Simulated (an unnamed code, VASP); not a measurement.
# Cross-check of C (twisted graphene bilayer, 27.80 deg) between VASP and the unnamed code

Aim: how closely do two programs agree when they are given the same cell, functional and k mesh? Of the first pair: The structure shown is the start of the unnamed-code relaxation below; VASP solves that cell, so the two are compared at the walk's first step.

Program: the unnamed code. Level of theory: plane waves, with VASP 6.6.1 beside it; PBE with D4. Results are calculated unless marked as measured.

## (1) The starting structure

The cell holds 52 atoms: 52 C. Cell: a = 8.870 Å, b = 8.870 Å, c = 17.430 Å, α = 90.0°, β = 90.0°, γ = 120.0°. It derives from C (graphene). As first built, before any earlier steps moved the atoms or strained the cell (in the runner's words): graphene (a = 2.46 A) under graphene (a = 2.46 A), bilayer, commensurate cell of 13 unit cells a layer, twist 27.80 deg; facing atoms 3.43 A apart;; minimised with a classical potential. Vacuum lies along c.

## (2) the unnamed code: relaxation, PBE with D4

The unnamed code runs on its default PAW (the set named soft_2) files.

The two programs are compared at the cell with which this relaxation starts, whose forces are those of its first step.

Contents of input.yaml:

```yaml
crystal:
  lattice:
    - [8.8697, 0.0, 0.0]
    - [-4.43485, 7.68139, 0.0]
    - [0.0, 0.0, 17.43]
  atoms:
    - { symbol: C, position: [0.12821, 0.17949, 0.40246] }
    - { symbol: C, position: [0.17949, 0.05128, 0.40246] }
    - { symbol: C, position: [0.20513, 0.48718, 0.40247] }
    - { symbol: C, position: [0.25641, 0.35897, 0.40249] }
    - { symbol: C, position: [0.28205, 0.79487, 0.40247] }
    - { symbol: C, position: [0.33333, 0.66667, 0.40244] }
    - { symbol: C, position: [0.35897, 0.10256, 0.40249] }
    - { symbol: C, position: [0.41026, 0.97436, 0.40246] }
    - { symbol: C, position: [0.4359, 0.41026, 0.40246] }
    - { symbol: C, position: [0.48718, 0.28205, 0.40247] }
    - { symbol: C, position: [0.51282, 0.71795, 0.40247] }
    - { symbol: C, position: [0.5641, 0.58974, 0.40246] }
    - { symbol: C, position: [0.58974, 0.02564, 0.40246] }
    - { symbol: C, position: [0.64103, 0.89744, 0.40249] }
    - { symbol: C, position: [0.66667, 0.33333, 0.40244] }
    - { symbol: C, position: [0.71795, 0.20513, 0.40247] }
    - { symbol: C, position: [0.74359, 0.64103, 0.40249] }
    - { symbol: C, position: [0.79487, 0.51282, 0.40247] }
    - { symbol: C, position: [0.82051, 0.94872, 0.40246] }
    - { symbol: C, position: [0.87179, 0.82051, 0.40246] }
    - { symbol: C, position: [0.89744, 0.25641, 0.40249] }
    - { symbol: C, position: [0.94872, 0.12821, 0.40246] }
    - { symbol: C, position: [0.97436, 0.5641, 0.40246] }
    - { symbol: C, position: [0.02564, 0.4359, 0.40246] }
    - { symbol: C, position: [0.05128, 0.87179, 0.40246] }
    - { symbol: C, position: [0.10256, 0.74359, 0.40249] }
    - { symbol: C, position: [0.74359, 0.10256, 0.59751] }
    - { symbol: C, position: [0.79487, 0.28205, 0.59753] }
    - { symbol: C, position: [0.66667, 0.33333, 0.59756] }
    - { symbol: C, position: [0.71795, 0.51282, 0.59753] }
    - { symbol: C, position: [0.4359, 0.02564, 0.59754] }
    - { symbol: C, position: [0.48718, 0.20513, 0.59753] }
    - { symbol: C, position: [0.58974, 0.5641, 0.59754] }
    - { symbol: C, position: [0.64103, 0.74359, 0.59751] }
    - { symbol: C, position: [0.35897, 0.25641, 0.59751] }
    - { symbol: C, position: [0.41026, 0.4359, 0.59754] }
    - { symbol: C, position: [0.12821, 0.94872, 0.59754] }
    - { symbol: C, position: [0.17949, 0.12821, 0.59754] }
    - { symbol: C, position: [0.51282, 0.79487, 0.59753] }
    - { symbol: C, position: [0.5641, 0.97436, 0.59754] }
    - { symbol: C, position: [0.28205, 0.48718, 0.59753] }
    - { symbol: C, position: [0.33333, 0.66667, 0.59756] }
    - { symbol: C, position: [0.05128, 0.17949, 0.59754] }
    - { symbol: C, position: [0.10256, 0.35897, 0.59751] }
    - { symbol: C, position: [0.82051, 0.87179, 0.59754] }
    - { symbol: C, position: [0.87179, 0.05128, 0.59754] }
    - { symbol: C, position: [0.20513, 0.71795, 0.59753] }
    - { symbol: C, position: [0.25641, 0.89744, 0.59751] }
    - { symbol: C, position: [0.97436, 0.41026, 0.59754] }
    - { symbol: C, position: [0.02564, 0.58974, 0.59754] }
    - { symbol: C, position: [0.89744, 0.64103, 0.59751] }
    - { symbol: C, position: [0.94872, 0.82051, 0.59754] }
kpoints:
  mp_grid: { grid: [3, 3, 1] }
hamiltonian:
  xc: pbe
  dispersion: d4
scf:
  occupations: { method: fermi_dirac, width: 0.025 }
output:
  forces: true
relax:
  f_tol: 0.05
  max_steps: 120
```

Run with:

```sh
> dft run input.yaml --threads 4 --pin off --max-ram 8192MiB --backend cpu --events-out ev --progress --plain --runs-dir out
```

Numbers of over 12 decimals in the logs are rounded to 6 here.

Log:

```text
Warning: the atoms were moved onto the symmetric positions of the space group found under crystal.symmetry.tolerance 1.0e-5 (fractional; no operation is sought that the atoms, as they stand in a round, miss by more than twice it, and no atom is moved by as much as it), and the run uses the moved positions. Before a round's move an operation carried an atom to 8.87e-5 Å from where it should land, the largest such dist [...]
[...]
iter 5 did not close the SCF: its close was put off for the readings that it lacked (scf_convergence_deferred on its scf_iter line)
SCF iter   5: F=-13055.654559 eV  HF=-13055.654541 eV  |F-HF|=1.74e-5  |Δ(HF+E_count)|=   3.79e-5  Δρ=1.16e-5  dr2=1.72e-6  ethr=2.99e-8  ⟨swp⟩=2.0  Hψ=654  notcnv=0  defer=128
SCF iter   6: F=-13055.654559 eV  HF=-13055.654558 eV  |F-HF|=5.26e-7  |Δ(HF+E_count)|=   1.71e-5  Δρ=1.99e-6  dr2=8.36e-8  ethr=8.26e-10  ⟨swp⟩=1.0  Hψ=1226  notcnv=0
SCF 1 converged in 6 iterations: F = -13055.654559 eV  dr2 = 8.36e-8
  greatest PAW one-centre occupation: 0.674 electrons in one spin orbital (limit 2), on the C atom at site 49 (counted from 0), in its partial waves of l = 0
relax step   1: F+E_penalty+E_count = -13055.65455876 eV  Δ(F+E_penalty+E_count) = +0.000e0 eV  max|allowed force component| = 1.605e-2 eV/Å  Δτ_max = 0.0000 Å  (6 SCF iters, dr2 threshold 6.25e-5 eV, accepted)
Initial density: handed on by an earlier stage of this run
Initial wavefunctions: those handed on with the density
iter 1 solved again at ethr=5.11e-11 eV; its pass at ethr=3.10e-3 eV (dr2=1.06e-7 eV) is discarded
SCF iter   1: F=—  HF=-13055.654778 eV  |F-HF|=—  |Δ(HF+E_count)|=         —  Δρ=2.28e-6  dr2=1.01e-7  ethr=5.11e-11  ⟨swp⟩=2.0  Hψ=1420  notcnv=0  defer=125
preconditioner: auto → LDOS  [metal: Δε(μ)=0.000 eV  Ē_g=14.740 eV  σ=0.025 eV  W_gap=0.00  n_scr=172 (ndim 8)  ℏωp=15.5 eV  f_vac=0.596  D(μ)=17.78/eV (n_scr^D=86)  β→1.0]
SCF iter   2: F=—  HF=-13055.654559 eV  |F-HF|=—  |Δ(HF+E_count)|=   2.19e-4  Δρ=1.06e-6  dr2=9.27e-9  ethr=4.81e-11  ⟨swp⟩=3.0  Hψ=1628  notcnv=0
SCF iter   3: F=-13055.654559 eV  HF=-13055.654559 eV  |F-HF|=1.09e-8  |Δ(HF+E_count)|=   1.90e-7  Δρ=3.57e-7  dr2=2.56e-9  ethr=4.45e-12  ⟨swp⟩=2.0  Hψ=1208  notcnv=0
SCF 2 converged in 3 iterations: F = -13055.654559 eV  dr2 = 2.56e-9
  greatest PAW one-centre occupation: 0.674 electrons in one spin orbital (limit 2), on the C atom at site 39 (counted from 0), in its partial waves of l = 0
relax step   2: F+E_penalty+E_count = -13055.65455880 eV  Δ(F+E_penalty+E_count) = -3.390e-8 eV  max|allowed force component| = 1.602e-2 eV/Å  Δτ_max = 0.0000 Å  (3 SCF iters, accepted)
SCF converged after 3 iterations
Free energy (F): -13055.654559 eV
Harris-Foulkes:  -13055.654559 eV  (|F-HF|=1.09e-8)
Internal energy: -13055.623752 eV  (E = F + TS)
E sigma→0 (E₀):  -13055.639156 eV
Entropy (-TS):   -0.030807 eV (-0.592 meV/atom)
Fermi energy:    0.076949 eV
--- Per-component energies (eV) ---
  E_band       = -1886.007732
  E_kinetic    = 4736.496037
  E_local      = -78739.366459  (includes V_loc(G=0)·N_el)
  E_nonlocal   = 1422.051493
  E_hartree    = 37071.426679
  E_xc         = -2498.210691
  E_vxc        = -3093.072527  (∫ρ·V_xc dr)
  E_paw        = -5166.861996  (= ΣΔE_a)
  E_vpaw       = -354.972688  (= ΣTr[D̂ρ^β])
  E_aug_tail   = 0.000399  (compensation charges beyond the density's cutoff)
  E_ewald      = 30126.106580
  E_disp       = -7.265794  (pairwise vdW)
  E_smearing   = -0.030807  (= −TS)
  E_closure    = 0.000000  (closes the sum)
  Σ components = -13055.654559   (vs F -13055.654559, Δ=0.00e0)
--- Forces (eV/Å), atoms counted from 1 ---
  atom   1  C      0.00341071     0.01009557    -0.00305546
  atom   2  C      0.01044838     0.00209402    -0.00305546
  atom   3  C     -0.01472269     0.00653297    -0.00370482
  atom   4  C     -0.00168765    -0.01443480     0.00214916
  atom   5  C      0.01301906     0.00948374    -0.00370482
  atom   6  C      0.00000000    -0.00000000    -0.00396300
  atom   7  C     -0.01334473    -0.00575586     0.00214916
  atom   8  C     -0.00239441    -0.01362046    -0.00174661
  atom   9  C      0.01059846    -0.00888385    -0.00174661
  atom  10  C     -0.00170363     0.01601671    -0.00370482
  atom  11  C      0.00170363    -0.01601671    -0.00370482
  atom  12  C     -0.01059846     0.00888385    -0.00174661
  atom  13  C      0.00239441     0.01362046    -0.00174661
  atom  14  C      0.01334473     0.00575586     0.00214916
  atom  15  C     -0.00000000     0.00000000    -0.00396300
  atom  16  C     -0.01301906    -0.00948374    -0.00370482
  atom  17  C      0.00168765     0.01443480     0.00214916
  atom  18  C      0.01472269    -0.00653297    -0.00370482
  atom  19  C     -0.01044838    -0.00209402    -0.00305546
  atom  20  C     -0.00341071    -0.01009557    -0.00305546
  atom  21  C      0.01165708    -0.00867894     0.00214916
  atom  22  C     -0.00703766     0.00800155    -0.00305546
  atom  23  C     -0.01299287    -0.00473661    -0.00174661
  atom  24  C      0.01299287     0.00473661    -0.00174661
[...]
atom  45  C     -0.00703766    -0.00800155     0.00305546
  atom  46  C     -0.01044838     0.00209402     0.00305546
  atom  47  C     -0.00170363    -0.01601671     0.00370482
  atom  48  C     -0.01334473     0.00575586    -0.00214916
  atom  49  C     -0.01059846    -0.00888385     0.00174661
  atom  50  C      0.01059846     0.00888385     0.00174661
  atom  51  C     -0.00168765     0.01443480    -0.00214916
  atom  52  C      0.00341071    -0.01009557     0.00305546
  max |Σ_I F_I| component: 1.04e-17 eV/Å
--- Relaxed structure (2 steps of the walk, 2 accepted, 0 SCFs on fresh bases) ---
  F+E_penalty+E_count = -13055.65455880 eV   max|allowed force component| = 1.602e-2 eV/Å
  atoms:
    - { symbol: C, position: [0.12821, 0.17949, 0.40246] }
    - { symbol: C, position: [0.17949, 0.051280, 0.40246] }
    - { symbol: C, position: [0.205130, 0.48718, 0.40247] }
    - { symbol: C, position: [0.25641, 0.35897, 0.40249] }
    - { symbol: C, position: [0.28205, 0.79487, 0.40247] }
    - { symbol: C, position: [0.333333, 0.666667, 0.40244] }
    - { symbol: C, position: [0.35897, 0.102560, 0.40249] }
    - { symbol: C, position: [0.410260, 0.97436, 0.40246] }
    - { symbol: C, position: [0.4359, 0.41026, 0.40246] }
    - { symbol: C, position: [0.48718, 0.28205, 0.40247] }
    - { symbol: C, position: [0.51282, 0.71795, 0.40247] }
    - { symbol: C, position: [0.5641, 0.589740, 0.40246] }
    - { symbol: C, position: [0.589740, 0.025640, 0.40246] }
    - { symbol: C, position: [0.64103, 0.89744, 0.40249] }
    - { symbol: C, position: [0.666667, 0.333333, 0.40244] }
    - { symbol: C, position: [0.717950, 0.20513, 0.40247] }
    - { symbol: C, position: [0.74359, 0.64103, 0.40249] }
    - { symbol: C, position: [0.79487, 0.51282, 0.40247] }
    - { symbol: C, position: [0.82051, 0.94872, 0.40246] }
    - { symbol: C, position: [0.87179, 0.82051, 0.40246] }
    - { symbol: C, position: [0.897440, 0.25641, 0.40249] }
    - { symbol: C, position: [0.94872, 0.12821, 0.40246] }
    - { symbol: C, position: [0.97436, 0.5641, 0.40246] }
    - { symbol: C, position: [0.025640, 0.4359, 0.40246] }
[...]
- { symbol: C, position: [0.820510, 0.87179, 0.59754] }
    - { symbol: C, position: [0.87179, 0.051280, 0.59754] }
    - { symbol: C, position: [0.205130, 0.71795, 0.59753] }
    - { symbol: C, position: [0.256410, 0.89744, 0.59751] }
    - { symbol: C, position: [0.974360, 0.41026, 0.59754] }
    - { symbol: C, position: [0.025640, 0.589740, 0.59754] }
    - { symbol: C, position: [0.897440, 0.64103, 0.59751] }
    - { symbol: C, position: [0.94872, 0.82051, 0.59754] }
```

The job ended after 20 s (4 threads of Arm Neoverse V2, shared host; peak memory 2.3 GiB).

## (3) VASP: single point, PBE with D4, start cell, pair 1

The same cell, functional, mesh and smearing now go to VASP, with its own data sets.

Lines of VASP's logs that name or quote its potential files are left out.

Contents of INCAR:

```
SYSTEM = C
PREC = Accurate
ENCUT = 520
EDIFF = 1E-06
NELM = 120
ISMEAR = -1
SIGMA = 0.025
LREAL = Auto
ALGO = Normal
GGA = PE
IVDW = 13
NBANDS = 144
LORBIT = 11
LWAVE = .FALSE.
LCHARG = .FALSE.
ISIF = 2
LASPH = .TRUE.
GGA_COMPAT = .FALSE.
KPAR = 2
```

Contents of POSCAR:

```
C
1.0
    8.8697000000      0.0000000000      0.0000000000
   -4.4348500000      7.6813900000      0.0000000000
    0.0000000000      0.0000000000     17.4300000000
C
52
Direct
    0.1282098358      0.1794842821      0.4024612737
    0.1794892343      0.0512756291      0.4024612737
    0.2051315740      0.4871741212      0.4024727481
    0.2564130685      0.3589671303      0.4024899598
    0.2820486821      0.7948658394      0.4024727481
    0.3333345161      0.6666628973      0.4024383247
    0.3589720825      0.1025552445      0.4024899598
    0.4102600125      0.9743546154      0.4024612737
    0.4359016277      0.4102550603      0.4024612737
    0.4871790734      0.2820437299      0.4024727481
    0.5128232922      0.7179487313      0.4024727481
    0.5641007379      0.5897374009      0.4024612737
    0.5897423531      0.0256378458      0.4024612737
    0.6410302831      0.8974372167      0.4024899598
    0.6666678495      0.3333295639      0.4024383247
    0.7179536835      0.2051266218      0.4024727481
    0.7435892971      0.6410253309      0.4024899598
    0.7948707916      0.5128183400      0.4024727481
    0.8205131314      0.9487168321      0.4024612737
    0.8717925298      0.8205081792      0.4024612737
    0.8974421689      0.2564081163      0.4024899598
    0.9487217843      0.1282048836      0.4024612737
    0.9743595676      0.5640957857      0.4024612737
    0.0256427980      0.4358966755      0.4024612737
    0.0512805813      0.8717875776      0.4024612737
    0.1025601967      0.7435843449      0.4024899598
    0.7435892971      0.1025552445      0.5975100402
    0.7948707916      0.2820437299      0.5975272519
    0.6666678495      0.3333295639      0.5975616753
    0.7179536835      0.5128183400      0.5975272519
    0.4359016277      0.0256378458      0.5975387263
    0.4871790734      0.2051266218      0.5975272519
    0.5897423531      0.5640957857      0.5975387263
    0.6410302831      0.7435843449      0.5975100402
    0.3589720825      0.2564081163      0.5975100402
    0.4102600125      0.4358966755      0.5975387263
    0.1282098358      0.9487168321      0.5975387263
    0.1794892343      0.1282048836      0.5975387263
    0.5128232922      0.7948658394      0.5975272519
    0.5641007379      0.9743546154      0.5975387263
    0.2820486821      0.4871741212      0.5975272519
    0.3333345161      0.6666628973      0.5975616753
    0.0512805813      0.1794842821      0.5975387263
    0.1025601967      0.3589671303      0.5975100402
    0.8205131314      0.8717875776      0.5975387263
    0.8717925298      0.0512756291      0.5975387263
    0.2051315740      0.7179487313      0.5975272519
    0.2564130685      0.8974372167      0.5975100402
    0.9743595676      0.4102550603      0.5975387263
    0.0256427980      0.5897374009      0.5975387263
    0.8974421689      0.6410253309      0.5975100402
    0.9487217843      0.8205081792      0.5975387263
```

Contents of KPOINTS:

```
Automatic mesh
0
Gamma
3 3 1
0 0 0
```

Potentials, in the order of the species: C (PBE family, release 64).

Run with:

```sh
> mpirun -np 8 vasp_std
```

Log:

```text
[banner, memory and clock lines left out]
running    8 mpi-ranks, on    1 nodes
[...]
|                                                                             |
|           W    W    AA    RRRRR   N    N  II  N    N   GGGG   !!!           |
|           W    W   A  A   R    R  NN   N  II  NN   N  G    G  !!!           |
|           W    W  A    A  R    R  N N  N  II  N N  N  G       !!!           |
|           W WW W  AAAAAA  RRRRR   N  N N  II  N  N N  G  GGG   !            |
|           WW  WW  A    A  R   R   N   NN  II  N   NN  G    G                |
|           W    W  A    A  R    R  N    N  II  N    N   GGGG   !!!           |
|                                                                             |
|     For optimal performance we recommend to set                             |
|       NCORE = 2 up to number-of-cores-per-socket                            |
|     NCORE specifies how many cores store one orbital (NPAR=cpu/NCORE).      |
|     This setting can greatly improve the performance of VASP for DFT.       |
|     The default, NCORE=1 might be grossly inefficient on modern             |
|     multi-core architectures or massively parallel machines. Do your        |
|     Unfortunately you need to use the default for GW and RPA                |
|     calculations (for HF NCORE is supported but not extensively tested      |
|     yet).                                                                   |
|                                                                             |

 LDA part: xc-table for (Slater+PW92), standard interpolation
 POSCAR, INCAR and KPOINTS ok, starting setup
[...]
entering main loop
       N       E                     dE             d eps       ncg     rms          rms(c)
DAV:   1     0.163764836586E+04    0.16376E+04   -0.89555E+04   896   0.119E+03
DAV:   2    -0.266663292848E+03   -0.19043E+04   -0.18072E+04  1240   0.293E+02
DAV:   3    -0.504272468779E+03   -0.23761E+03   -0.23578E+03  1056   0.104E+02
DAV:   4    -0.511561841252E+03   -0.72894E+01   -0.72648E+01  1112   0.216E+01
[...]
DAV:  18    -0.479117710857E+03   -0.46549E-04   -0.14071E-06   752   0.218E-03    0.119E-03
DAV:  19    -0.479117719837E+03   -0.89797E-05   -0.28594E-07   600   0.103E-03    0.635E-04
DAV:  20    -0.479117720709E+03   -0.87247E-06   -0.66505E-08   624   0.524E-04
   1 F= -.48638121E+03 E0= -.48636581E+03  d E =-.308065E-01
```

From OUTCAR (step 3):

```text
  Edisp (eV):   -7.26349

  Total       3.79018     3.79018    -0.16121     0.00000     0.00000     0.00000
  in kB       5.11357     5.11357    -0.21750     0.00000     0.00000     0.00000
  external pressure =        3.34 kB  Pullay stress =        0.00 kB

 POSITION                                       TOTAL-FORCE (eV/Angst)
 -----------------------------------------------------------------------------------
      0.34120      1.37869      7.01490         0.003171      0.017564     -0.003611
      1.36462      0.39387      7.01490         0.016796      0.006036     -0.003611
     -0.34109      3.74217      7.01510        -0.020526      0.007051     -0.007806
      0.68234      2.75737      7.01540        -0.000362     -0.016532      0.003365
     -1.02342      6.10567      7.01510         0.016369      0.014251     -0.007806
      0.00003      5.12090      7.01450        -0.000000      0.000000     -0.003671
      2.72916      0.78777      7.01540        -0.014498     -0.007952      0.003365
     -0.68223      7.48440      7.01490        -0.004349     -0.012162     -0.004742
      2.04690      3.15133      7.01490         0.008358     -0.009847     -0.004742
      3.07031      2.16649      7.01510        -0.004157      0.021301     -0.007806
      1.36459      5.51484      7.01510         0.004157     -0.021301     -0.007806
      2.38801      4.53000      7.01490        -0.008358      0.009847     -0.004742
      5.11714      0.19693      7.01490         0.004349      0.012162     -0.004742
      1.70575      6.89357      7.01540         0.014498      0.007952      0.003365
[...]
-----------------------------------------------------------------------------------
    total drift:                               -0.195779      0.293561      0.001684

  FREE ENERGIE OF THE ION-ELECTRON SYSTEM (eV)
  ---------------------------------------------------
  free  energy   TOTEN  =      -486.3812089009 eV

  energy  without entropy=     -486.3504024105  energy(sigma->0) =     -486.36580566

[... 3 further parts left out ...]
[key lines of the parts left out:]
E-fermi :  -0.8134
```

Dispersion corrections of this kind ignore metallic screening and tend to overbind metals.

## (4) Comparison

Known differences besides the potentials themselves: the unnamed code takes its cutoff from its data sets, VASP runs at 520 eV. Total energies have different zeros and are not compared.

The largest component of a force difference here is 7 meV/Å. Where the cell holds vacuum, a pressure given here is an average over it and none of the material.

## (5) the unnamed code: relaxation, PBE with D4

This run makes the geometry at which the two programs are then compared.

The structure compared here is the end of the unnamed-code relaxation.

This is the run of step 2 again, met here at its other cell.

(Part 1 of 2 ends here.)

[Lines on the potential files, build, host, timing and source positions are cut from VASP's logs without a mark.]

[Logs are printed without paths, hosts, clocks, repeated set-up lines and the standing remarks that a program may print on its own settings, such as how far it seeks lower states.]

[Hosts, paths, dates, database ids (printed as entryN), source tags and the programs' standing remarks are cut or masked in the printed files.]

[VASP runs that did not converge can be left out without a line of their own.]
